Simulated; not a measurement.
# Ca3SiO: the band gap up the ladder of functionals

One table from this session's results is given with a row withheld; the runs are named, their logs left out.

Code: an electronic-structure code. PAW datasets, plane waves. The cell comes from a prototype generator: it can be a known phase or a hypothetical one. Spin polarisation is off.

**The cell**

The cell was relaxed beforehand with r2SCAN.

The symmetry is Pm-3m (No. 221, cubic); a = 4.696 Å in the conventional setting, 20.71 Å³ an atom. Near Si stand 12 Ca at 3.32 Å; near O stand 6 Ca at 2.35 Å; near Ca stand 2 O at 2.35 Å and 4 Si at 3.32 Å.

Coordinates:

Space group Pm-3m (No. 221). a = 4.696 Å, b = 4.696 Å, c = 4.696 Å, α = 90.00°, β = 90.00°, γ = 90.00°
```tsv
atom	site	symmetry	x	y	z
Si	1a	m-3m	0.0000	0.0000	0.0000
O	1b	m-3m	0.5000	0.5000	0.5000
Ca	3c	4/mm.m	0.5000	0.5000	0.0000
```

The first run:

input.yaml

```yaml
crystal:
  lattice:
    - [4.6961176442, 0.0, 0.0]
    - [0.0, 4.6961176442, 0.0]
    - [0.0, 0.0, 4.6961176442]
  atoms:
    - { symbol: Si, position: [0.0, 0.0, 0.0] }
    - { symbol: O, position: [0.5, 0.5, 0.5] }
    - { symbol: Ca, position: [0.5, 0.5, 0.0] }
    - { symbol: Ca, position: [0.5, 0.0, 0.5] }
    - { symbol: Ca, position: [0.0, 0.5, 0.5] }
kpoints:
  mp_grid: { grid: [6, 6, 6] }
  band_path:
    path:
      - [[0.0, 0.0, 0.0], [-5.930757148004e-52, 0.5, 2.846984924488e-71], [0.5, 0.5, 3.417592449627e-36], [0.0, 0.0, 0.0], [0.5, 0.5, 0.5], [-5.930757148004e-52, 0.5, 2.846984924488e-71]]
      - [[0.5, 0.5, 0.5], [0.5, 0.5, 3.417592449627e-36]]
    npoints: 10
hamiltonian:
  xc: pbe
scf:
  occupations: { method: fermi_dirac, width: 0.02 }
  n_extra_bands: 5
output:
  forces: true
  stress: true
  eigenvalues: true
  write_density: true
  write_potential: true
  elf: true
  volumetric_format: npy
```

Run with:

```console
dft run input.yaml --threads 2 --pin off --max-ram 20275MiB --backend cpu --events-out ev --progress --plain --runs-dir out
```

Steps of the session up to this table: PBE bands along the symmetry lines; r2SCAN at the same geometry; HSE06; PBE0 at the same geometry; LDA.

One of the session's tables, all rows but one given; the rest of the session is left out.

| level | gap (eV) |
| --- | --- |
| PBE | ? |
| r2SCAN | 0.18 |
| HSE06 | 0.48 |
| LDA | -0.07 |

Q: Estimate the row for PBE from the others.

As computed: gap (eV): -0.03. In the column «gap (eV)» it lies between LDA (-0.07) and r2SCAN (0.18).

Meshes: PBE 6×6×6, r2SCAN 6×6×6, HSE06 4×4×4, LDA 6×6×6

PBE finds no gap, while r2SCAN, HSE06 open one of up to 0.48 eV: the level of theory decides whether this is called a metal.

To keep in mind: Warnings in the runs' records: stress exchange threshold loose, stress scf threshold loose, little group invariance lost.

Wall time of the runs with 5 atoms in the input: LDA single point, 1.3 s on 2 threads; PBE band structure, 2.5 s on 2 threads; r2SCAN single point, 3.5 s on 2 threads; HSE06 single point, 13 s on one NVIDIA H100 GPU, with 2 threads; PBE0 single point, 20 s on one NVIDIA H100 GPU, with 2 threads. They ran on 2 threads of AMD EPYC 7R13 (Zen 3), plus one NVIDIA H100 GPU for 2 of the runs. Each time covers all that its run computed. The hosts were shared, and the program was a development build.
